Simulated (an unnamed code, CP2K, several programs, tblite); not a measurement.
Energy against volume for BaO in the rocksalt structure, at fixed shape and fractional coordinates, computed by several methods (PBE and r2SCAN, where shown, with plane waves in the unnamed code); the cell shown is that of r2SCAN. Space group Fm-3m (No. 225), cubic; a = 5.544 Å in the conventional setting, 21.30 Å³ an atom. Around Ba lie 6 O at 2.77 Å; around O lie 6 Ba at 2.77 Å. No spin polarisation and no zero-point or thermal motion. Energies count from each curve's lowest point; fits are third-order Birch-Murnaghan.

```
Ba O
1.0
     0.00000    2.77194    2.77194
     2.77194    0.00000    2.77194
     2.77194    2.77194    0.00000
Ba O
1 1
Cartesian
  0.0000 0.0000 0.0000
  2.7719 2.7719 2.7719
```

GFN2-xTB (tblite), on the shape of the cell shown, as a cluster of 64 atoms at the zone centre:

| V (Å³/atom) | E (meV/atom) |
| --- | --- |
| 18.743 | 0.00 |
| 20.021 | 138.52 |
| 21.299 | 272.93 |
| 22.577 | 401.05 |
| 23.855 | 522.81 |

This method gives a far smaller gap than DFT in a full basis, or none.
The lowest point is an end point, so the minimum isn't bracketed.

PBE/SZV (CP2K), on the shape of the cell shown:
```csv
V (Å³/atom),E (meV/atom)
18.743,908.86
20.021,574.92
21.299,324.11
22.577,136.90
23.855,0.00
```
This method gives a far smaller gap than DFT in a full basis, or none.
The lowest point is an end point, so the minimum isn't bracketed.

**Question.** PBE/DZVP (CP2K), on the shape of the cell shown, gives

| V (Å³/atom) | E (meV/atom) |
| --- | --- |
| 18.743 | 166.33 |
| 20.021 | 59.80 |
| 21.299 | 9.59 |
| 22.577 | 0.00 |
| 23.855 | 20.46 |

What equilibrium volume and bulk modulus follow?

**Answer.** V₀ = 22.29 Å³ an atom and B₀ = 70 GPa.

**Question.** r2SCAN, on the shape of its own relaxed cell, gives
```tsv
V (Å³/atom)	E (meV/atom)
20.021	20.39
20.660	4.81
21.299	0.00
21.938	4.28
22.577	16.25
```
What equilibrium volume and bulk modulus follow?

**Answer.** V₀ = 21.30 Å³ an atom and B₀ = 76 GPa.

**Question.** PBE, on the shape of its own relaxed cell, gives

| V (Å³/atom) | E (meV/atom) |
| --- | --- |
| 20.343 | 18.84 |
| 20.992 | 4.43 |
| 21.641 | 0.00 |
| 22.290 | 3.95 |
| 22.940 | 14.99 |

What equilibrium volume and bulk modulus follow?

**Answer.** V₀ = 21.64 Å³ an atom and B₀ = 69 GPa.

The runs are scalar-relativistic, without spin-orbit coupling.

Wall time of the runs, where recorded: PBE single point in the unnamed code (5 runs, 2 atoms), 0.43 to 0.9 s each on 2 threads; r2SCAN single point in the unnamed code (5 runs, 2 atoms), 1 s each on 2 threads. They ran on Arm Neoverse V2. The hosts were shared with other jobs. The unnamed code was a development build.
